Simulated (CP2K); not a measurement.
Settings test, CP2K on PtSe2

Simulated with CP2K 2026.2. This is a test of settings. The cell was built from a prototype and was relaxed with r2SCAN in plane waves (unnamed code). Not every such cell is a known phase. All runs are without spin polarisation.

The symmetry is Fm-3m (No. 225, cubic); conventional cell a = 6.262 Å, 20.46 Å³ an atom. Pt has 8 Se at 2.71 Å; Se has 4 Pt at 2.71 Å.

The base run uses PBE in the SZV-MOLOPT-SR basis.

```
&GLOBAL
 PROJECT run
 RUN_TYPE ENERGY_FORCE
 PRINT_LEVEL LOW
&END GLOBAL
&FORCE_EVAL
 METHOD QS
 STRESS_TENSOR ANALYTICAL
 &DFT
  BASIS_SET_FILE_NAME BASIS_MOLOPT
  POTENTIAL_FILE_NAME GTH_POTENTIALS
  &QS
   EXTRAPOLATION USE_GUESS
  &END QS
  &MGRID
   CUTOFF 350
   REL_CUTOFF 50
  &END MGRID
  &XC
   &XC_FUNCTIONAL PBE
   &END XC_FUNCTIONAL
  &END XC
  &KPOINTS
   SCHEME MONKHORST-PACK 5 5 5
   SYMMETRY F
   FULL_GRID F
  &END KPOINTS
  &SCF
   ADDED_MOS 9
   EPS_SCF 1e-6
   MAX_SCF 80
   &DIAGONALIZATION
   &END DIAGONALIZATION
   &MIXING
    METHOD BROYDEN_MIXING
    ALPHA 0.3
   &END MIXING
   &SMEAR
    METHOD FERMI_DIRAC
    ELECTRONIC_TEMPERATURE [K] 232
   &END SMEAR
   &PRINT
    &ITERATION_INFO
    &END ITERATION_INFO
   &END PRINT
  &END SCF
  &PRINT
   &BAND_STRUCTURE
    FILE_NAME bands.bs
    ADDED_MOS 6
    &KPOINT_SET
     UNITS B_VECTOR
     SPECIAL_POINT 0.00000000 0.00000000 0.00000000
     NPOINTS 0
    &END KPOINT_SET
    &KPOINT_SET
     UNITS B_VECTOR
     SPECIAL_POINT 0.50000000 0.00000000 0.50000000
     NPOINTS 0
    &END KPOINT_SET
    &KPOINT_SET
     UNITS B_VECTOR
     SPECIAL_POINT 0.62500000 0.25000000 0.62500000
     NPOINTS 0
    &END KPOINT_SET
    &KPOINT_SET
     UNITS B_VECTOR
     SPECIAL_POINT 0.37500000 0.37500000 0.75000000
     NPOINTS 0
    &END KPOINT_SET
    &KPOINT_SET
     UNITS B_VECTOR
     SPECIAL_POINT 0.50000000 0.50000000 0.50000000
     NPOINTS 0
    &END KPOINT_SET
    &KPOINT_SET
     UNITS B_VECTOR
     SPECIAL_POINT 0.50000000 0.25000000 0.75000000
     NPOINTS 0
    &END KPOINT_SET
    &KPOINT_SET
     UNITS B_VECTOR
     SPECIAL_POINT 0.10000000 0.00000000 0.10000000
     NPOINTS 0
    &END KPOINT_SET
   &END BAND_STRUCTURE
  &END PRINT
 &END DFT
 &SUBSYS
  &CELL
   A 4.42775528 0.00000000 0.00000000
   B 2.21387764 3.83454855 0.00000000
   C 2.21387764 1.27818285 3.61524704
  &END CELL
  &COORD
   SCALED
   Pt -0.00000000 0.00000000 0.00000000
   Se 0.25000000 0.25000000 0.25000000
   Se 0.75000000 0.75000000 0.75000000
  &END COORD
  &KIND Pt
   BASIS_SET SZV-MOLOPT-SR-GTH
   POTENTIAL GTH-PBE
  &END KIND
  &KIND Se
   BASIS_SET SZV-MOLOPT-SR-GTH
   POTENTIAL GTH-PBE
  &END KIND
 &END SUBSYS
 &PRINT
  &STRESS_TENSOR
  &END STRESS_TENSOR
  &FORCES
  &END FORCES
 &END PRINT
&END FORCE_EVAL
```

Command: `cp2k.psmp -i run.inp`. It took 3.3 s on 2 threads of Arm Neoverse V2, on a shared host, peak memory 0.23 GiB.

It converged with no gap (an overlap of 0.38 eV at the points read) and a pressure of 18.55 GPa (positive in compression). Pressures on CP2K's grid carry noise of some tenths of a GPa.

Each further run moved one setting: REL_CUTOFF (grid cutoff relative to the Gaussians, in Ry); EPS_SCF (SCF threshold); ALPHA (mixing weight); CUTOFF (density grid cutoff in Ry). Changes are from the base run, which isn't itself converged in every setting; energies of another Hamiltonian, functional, basis or charge aren't compared, and those at a high electronic temperature are mostly its entropy term. CP2K's gap is over the listed points.

```tsv
setting	how it ended	gap change (eV)	energy change (meV/atom)	pressure change (GPa)	time (s)
REL_CUTOFF = 80	converged	0.00	0.0	0.00	4.5
EPS_SCF = 1e-9	converged	0.00	0.0	0.00	4.2
ALPHA = 0.05	converged	0.00	0.0	0.00	4
REL_CUTOFF = 30	converged	0.00	-0.9	0.05	2.8
CUTOFF = 120	converged	0.00	0.0	0.11	2.5
ALPHA = 1.5 (poor on purpose)	converged	0.00	0.0	0.00	3.8
```

REL_CUTOFF = 80 changes nothing that matters here. EPS_SCF = 1e-9 changes nothing that matters here. ALPHA = 0.05 changes nothing that matters here. REL_CUTOFF = 30 changes nothing that matters here. ALPHA = 1.5 changes nothing that matters here.

Spin-orbit coupling is left out, which matters wherever the heavy atoms make up the band edges.
